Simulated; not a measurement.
A free-standing Janus 2H monolayer of AsSI at its r2SCAN geometry, run at 2 levels of theory. Values at 0 K without nuclear motion; spin polarisation is off, and the phase may be a hypothetical one.

The HSE06 input:
```yaml
crystal:
  lattice:
    - [3.7236654392, 0.0, 0.0]
    - [-1.8618327196, 3.2247888655, 0.0]
    - [0.0, 0.0, 30.0900934408]
  atoms:
    - { symbol: As, position: [0.3333333333, 0.6666666667, 0.3077237445] }
    - { symbol: S, position: [0.6666666667, 0.3333333333, 0.3538029972] }
    - { symbol: I, position: [0.6666666667, 0.3333333333, 0.2357785476] }
  periodic: [true, true, false]
kpoints:
  mp_grid: { grid: [6, 6, 1] }
  band_path:
    path:
      - [0.0, 0.0, 0.0]
      - [0.5, 0.0, 0.0]
      - [0.3333333333, 0.3333333333, 0.0]
      - [0.0, 0.5, 0.0]
      - [0.0, 0.0833333333, 0.0]
    npoints: 1
hamiltonian:
  xc: hse06
scf:
  occupations: { method: fixed }
  n_extra_bands: 4
output:
  forces: true
  stress: true
  eigenvalues: true
```

Main results, then, where recorded, the levels near the gap in eV from the Fermi energy (columns number the bands from 0), one row a point of the path (Γ, M, K, M, Γ–M (0.17)):
```
Crystal: 3 atoms, lattice volume = 361.323 Å³
Symmetry: 6 space group operations
Space group: P3m1 (ITA 156)
```
```
Basis set: ecut = 420 eV, 7085 PW (Γ)
k-points: 7 of 36 (time reversal used)
SCF 1 stopped early in 7 iterations: F = -13270.815271 eV  dr2 = 1.67e-6
Exchange kernel: α = 0.2500, screened, ω = 0.2079 Å⁻¹, Wigner–Seitz truncation, v(0) = 1046.5205 eV·Å³, q-mesh 6×6×1
SCF 2 stopped early in 11 iterations: F = -13276.733353 eV  dr2 = 2.05e-6
hybrid outer 1: dexx = +1.028e-2 eV, tail = 5.51e-5 eV
SCF 3 converged in 6 iterations: F = -13276.733292 eV  dr2 = 1.84e-10
hybrid outer 2: dexx = +5.823e-7 eV, tail = 3.77e-8 eV, Δε = 2.61e-3 eV, ΔF = 1.19e-2 eV/Å
SCF 4 converged in 2 iterations: F = -13276.733292 eV  dr2 = 4.72e-10
hybrid outer 3: dexx = +2.624e-10 eV, tail = 9.96e-10 eV, Δε = 2.43e-5 eV, ΔF = 2.89e-4 eV/Å
Free energy (F): -13276.733292 eV
Fermi energy:    -5.820322 eV
--- Forces (eV/Å), atoms counted from 1 ---
  atom   1  As      0.00000      0.00000      0.03258
  atom   2  S       0.00000      0.00000    -0.21665
  atom   3  I       0.00000      0.00000      0.18398
--- 2D stress c σ (N/m, compression-positive) ---
       -0.686312       0.000000       0.000000
        0.000000      -0.686312       0.000000
        0.000000       0.000000       0.000000
  P = ½ c Tr σ = -0.6863 N/m
```
```tsv
band_16	band_17	band_18	band_19	band_20	band_21
-1.648	0.000	0.000	1.823	1.823	2.049
-2.462	-1.605	-1.206	1.014	2.920	3.025
-3.434	-1.706	-1.384	1.463	3.453	3.858
-2.462	-1.605	-1.206	1.014	2.920	3.025
-1.317	-0.446	-0.108	1.708	1.989	2.360
```

The HSE06 gap is indirect, 1.01 eV (Γ to M), below the direct gap of 1.82 eV at Γ–M (0.17 of the way from Γ).

PBE0. Against the first input these blocks differ (the band path and keys that only write files left aside):
```yaml
hamiltonian:
  xc: pbe0
```

```
Basis set: ecut = 420 eV, 7085 PW (Γ)
k-points: 7 of 36 (time reversal used)
SCF 1 stopped early in 7 iterations: F = -13270.815226 eV  dr2 = 1.27e-6
SCF 2 stopped early in 10 iterations: F = -13275.968018 eV  dr2 = 6.24e-7
hybrid outer 1: dexx = +1.676e-2 eV, tail = 6.81e-5 eV
SCF 3 converged in 7 iterations: F = -13275.967939 eV  dr2 = 7.48e-10
hybrid outer 2: dexx = +9.940e-7 eV, tail = 5.98e-8 eV, Δε = 2.51e-3 eV, ΔF = 1.20e-2 eV/Å
SCF 4 converged in 5 iterations: F = -13275.967939 eV  dr2 = 6.44e-11
hybrid outer 3: dexx = +8.769e-10 eV, tail = 1.54e-10 eV, Δε = 4.78e-5 eV, ΔF = 4.82e-4 eV/Å
Free energy (F): -13275.967939 eV
Fermi energy:    -6.149767 eV
--- Forces (eV/Å), atoms counted from 1 ---
  atom   1  As      0.00000      0.00000      0.04615
  atom   2  S       0.00000      0.00000    -0.22789
  atom   3  I       0.00000      0.00000      0.18172
--- 2D stress c σ (N/m, compression-positive) ---
       -0.694494       0.000000       0.000000
        0.000000      -0.694494       0.000000
        0.000000       0.000000       0.000000
  P = ½ c Tr σ = -0.6945 N/m
```
```tsv
band_16	band_17	band_18	band_19	band_20	band_21
-1.675	0.000	0.000	2.460	2.460	2.691
-2.518	-1.637	-1.225	1.662	3.586	3.709
-3.498	-1.739	-1.416	2.121	4.134	4.550
-2.518	-1.637	-1.225	1.662	3.586	3.709
-1.325	-0.436	-0.110	2.332	2.633	3.005
```

With PBE0 the valence top lies at Γ and the conduction bottom at M, 1.66 eV higher; the smallest vertical gap, at Γ–M (0.17 of the way from Γ), is 2.44 eV. With the atoms held, the mean in-plane stress is -0.7 N/m (compression positive). The stress of a hybrid is loosely converged here.

Totals of different functionals can't be compared.

No spin-orbit coupling is included; it can move band edges with weight on the heavy atoms by tenths of an eV.

The meshes of the hybrids are coarse, so their gaps aren't converged to the digits shown.

Wall-clock times with 3 atoms in the input: PBE band structure, 8.5 s; r2SCAN relaxation, 39 s; PBE relaxation, 51 s; HSE06 single point, 2.6 min; PBE0 single point, 2.7 min. They ran on 4 threads of Arm Neoverse V1. Launch command: `dft run input.yaml --threads 4 --pin off --max-ram 5529MiB --backend cpu --events-out ev --progress --plain --runs-dir out`. Each time covers all that its run computed. The hosts were shared, so the times are rough. The program was a development build.
